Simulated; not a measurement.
Theory: DFT PBE, scalar-relativistic, plane waves, PAW. Settings: cutoff 420 eV, Γ-centred meshes spaced at most about 0.3 Å⁻¹, and about 0.25 Å⁻¹ or finer for metals (2π included), Gaussian smearing. Collinear spin in cells that started with moments and kept them past the coarse steps, no spin elsewhere.

Temperature and zero-point effects are left out. All come from trial cells, and lower structures may exist.

**Question.** Order these relaxed structures of ZrPdSe3 by energy, lowest first, with the energy over the lowest of them.
A.

```
Zr Pd Se
1.0
     5.17906    0.00000    0.00000
     0.00000    5.17906    0.00000
     0.00000    0.00000    5.17906
Zr Pd Se
1 1 3
Cartesian
  0.0000 0.0000 0.0000
  2.5895 2.5895 2.5895
  2.5895 0.0000 0.0000
  0.0000 2.5895 0.0000
  0.0000 0.0000 2.5895
```

B.

```
Zr Pd Se
1.0
     3.83670    0.00000    0.00000
     0.00000    3.83670    0.00000
     0.00000    0.00000    7.73491
Zr Pd Se
1 1 3
Cartesian
  0.0000 0.0000 0.0000
  1.9184 1.9184 0.0000
  1.9184 1.9184 5.3845
  1.9184 1.9184 2.3504
  0.0000 0.0000 3.8675
```

C.

```
Zr Pd Se
1.0
     4.85754    0.00000    0.00000
     0.00000    4.85754    0.00000
     0.00000    0.00000    4.85754
Zr Pd Se
1 1 3
Cartesian
  2.4288 2.4288 2.4288
  0.0000 0.0000 0.0000
  2.4288 0.0000 0.0000
  0.0000 2.4288 0.0000
  0.0000 0.0000 2.4288
```

D.

```
Zr Pd Se
1.0
     4.08486    0.00000    0.00000
     0.00000    4.08486    0.00000
     0.00000    0.00000    7.00069
Zr Pd Se
1 1 3
Cartesian
  0.0000 0.0000 1.2525
  2.0424 2.0424 4.6967
  0.0000 2.0424 3.1278
  2.0424 0.0000 3.1278
  2.0424 2.0424 0.2045
```

**Answer.** D (0 meV/atom), A (443 meV/atom), C (570 meV/atom), B (634 meV/atom). Forms: D P4mm, no spin; A cubic perovskite type, Pm-3m, moments up to 0.4 μB; C cubic perovskite type, Pm-3m, no spin; B P4/mmm, no spin. Counting Se atoms around Pd and Zr (those within 1.25 times the shortest such distance or 1.15 times the sum of covalent radii; a plus sign parts nearer from farther groups; the shortest distance is added where it is long for a bond): D has Zr 4+4, Pd 5; A has Zr 6, Pd 12 from 3.7 Å; C has Zr 12, Pd 6; B has Zr 10 from 3.6 Å, Pd 2.

Another magnetic order may lie lower. Cells relaxed within their symmetry can be saddle points. Some candidate types were left out of the draw beforehand, so a known form may be missing.

Cost: 4 of the runs behind this (PBE cell relaxation; inputs of 5 atoms) took 46 s to 5.8 min of wall time each, on one thread of Arm Neoverse V1. Launch command: `dft run input.yaml --threads 1 --pin off --max-ram 2560MiB --backend cpu --events-out ev --progress --plain --runs-dir out`. The hosts were shared, and the program was a development build.
